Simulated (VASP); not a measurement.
# Fe: Mössbauer parameters, 5 variants

Fe, Im-3m (no. 229), 1 atom in the cell. PBE, Moessbauer parameters; PAW potentials Fe_sv (PBE set).

| Cell | Quadrupole splitting of Fe (mm/s) | Contact field of Fe (T) | Time (s) |
|---|---|---|---|
| strain = -0.02 | -0.042 | -42.6 | 78 |
| strain = -0.01 | -0.018 | -43.1 | 79 |
| as given | 0.000 | -43.5 | 47 |
| strain = 0.01 | 0.014 | -43.9 | 89 |
| strain = 0.02 | 0.022 | -44.4 | 89 |

Limits: The strain is along z alone, with the lattice in the plane and the fractional coordinates held; these potentials hold the 3s shell of Fe in the valence; contact fields depend strongly on where it sits.

## Input of the first row

INCAR:
```
ALGO = Normal ; EDIFF = 1E-7
ENCUT = 550 ; GGA = PE
ISMEAR = 1 ; ISPIN = 2
KPAR = 2 ; LASPH = T
LCHARG = F ; LEFG = T
LHYPERFINE = T ; LMAXMIX = 4
LORBIT = 11 ; LREAL = F
LWAVE = F ; MAGMOM = 3
NELM = 120 ; NGYROMAG = 1.3789
PREC = Accurate ; QUAD_EFG = 160
SIGMA = 0.1
```

KPOINTS:
```
k-points
0
Gamma
  21 21 21
```

POSCAR:
```
Fe
1.0
   -1.4430000000      1.4430000000      1.4141400000
    1.4430000000     -1.4430000000      1.4141400000
    1.4430000000      1.4430000000     -1.4141400000
Fe
1
Direct
    0.0000000000      0.0000000000      0.0000000000
```

Commands:
```
cat potpaw_PBE.64/Fe_sv/POTCAR > POTCAR
mpirun -np 2 vasp_std > vasp.out
```

VASP 6.6.1 took 78 s on 2 cores (AMD EPYC 9R45 (Zen 5)), a shared host.
